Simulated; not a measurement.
BPt:

```
B Pt
1.0
    -1.61132    1.61132    2.25163
     1.61132   -1.61132    2.25163
     1.61132    1.61132   -2.25163
B Pt
1 1
Direct
  0.50000 0.50000 0.00000
  0.00000 0.00000 0.00000
```

The cell was built by a generator and needn't be a form met in nature.

Program: an electronic-structure code. Alike in all runs: potentials or basis built-in PAW; no spin polarisation; cell as given; k mesh 6 × 6 × 6; smearing fermi-dirac 0.05 eV; the mesh is coarse, so values aren't converged.

Task: Order these runs on this cell by their pressure, lowest first.
A. level r2SCAN0; cutoff (eV) 500
B. level HSEsol; cutoff (eV) 420; points for each segment of the path 4
C. level HF; cutoff (eV) 420
D. level HSE03; cutoff (eV) 420; points for each segment of the path 4

Result: B (-12.5 GPa), A (-10.1 GPa), D (-7.6 GPa), C (2.4 GPa).

Caveats: all runs use coarse meshes; the PAW data sets come from PBE, with cores solved anew for the run's functional, which leaves a small shift of forces and pressure; the thresholds are loose for stress.

Wall-clock times with 2 atoms in the input: HSE03 band structure, 53 s; HF single point, 89 s; HSEsol band structure, 93 s; r2SCAN0 single point, 99 s. They ran on one NVIDIA H100 GPU, with 2 threads of AMD EPYC 7R13 (Zen 3). This isn't a like-for-like benchmark. The hosts were shared with other jobs. The program was a development build.
